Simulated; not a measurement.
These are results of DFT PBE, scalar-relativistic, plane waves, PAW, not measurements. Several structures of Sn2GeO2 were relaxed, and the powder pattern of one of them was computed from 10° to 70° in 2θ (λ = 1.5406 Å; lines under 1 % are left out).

Cu Kα1 powder pattern (kinematic, no thermal factors).
2θ (°) (relative intensity): 15.21 (28), 22.90 (58), 30.70 (15), 33.51 (4), 34.41 (82), 36.99 (100), 38.65 (14), 40.98 (20), 46.08 (39), 52.06 (14), 58.77 (23), 59.91 (24), 60.49 (2), 62.21 (3), 63.93 (5), 65.01 (18), 66.14 (15), 68.83 (8)

Question: Which structure gives it?
A.

```
Sn Ge O
1.0
     3.11530   -3.82817    0.00000
     3.11530    3.82817    0.00000
    -3.05509    0.00000    4.85857
Sn Ge O
2 1 2
Direct
  0.43425 0.56575 0.00000
  0.98192 0.01808 0.00000
  0.57188 0.42812 0.50000
  0.40168 0.99615 0.27512
  0.00385 0.59832 0.72488
```

B.

```
Sn Ge O
1.0
     2.46711   -5.55193    0.00000
     2.46711    5.55193    0.00000
     0.00000    0.00000    3.22475
Sn Ge O
2 1 2
Direct
  0.85607 0.14393 0.50000
  0.14393 0.85607 0.50000
  0.50000 0.50000 0.00000
  0.66255 0.33745 0.50000
  0.33745 0.66255 0.50000
```

C.

```
Sn Ge O
1.0
     3.84297    0.00000    0.00000
     0.00000    3.84297    0.00000
     0.00000    0.00000    6.35718
Sn Ge O
2 1 2
Direct
  0.50000 0.50000 0.80257
  0.00000 0.00000 0.42116
  0.50000 0.50000 0.23028
  0.50000 0.00000 0.65459
  0.00000 0.50000 0.65459
```

D.

```
Sn Ge O
1.0
     3.08514    0.00000    0.00000
    -1.54257    2.67181    0.00000
     0.00000    0.00000   11.63996
Sn Ge O
2 1 2
Direct
  0.66667 0.33333 0.37724
  0.33333 0.66667 0.62276
  0.00000 0.00000 0.00000
  0.66667 0.33333 0.91981
  0.33333 0.66667 0.08019
```

Answer: D. Its strongest line, at 2θ = 36.99°, has d = λ/(2 sin θ) = 2.428 Å and is the (1 0 2) reflection of the conventional P-3m1 cell with a = 3.085 Å, c = 11.640 Å. The others have their strongest lines at 29.7° (A); 30.2° (B); 27.1° (C).

The cells needn't be stable.
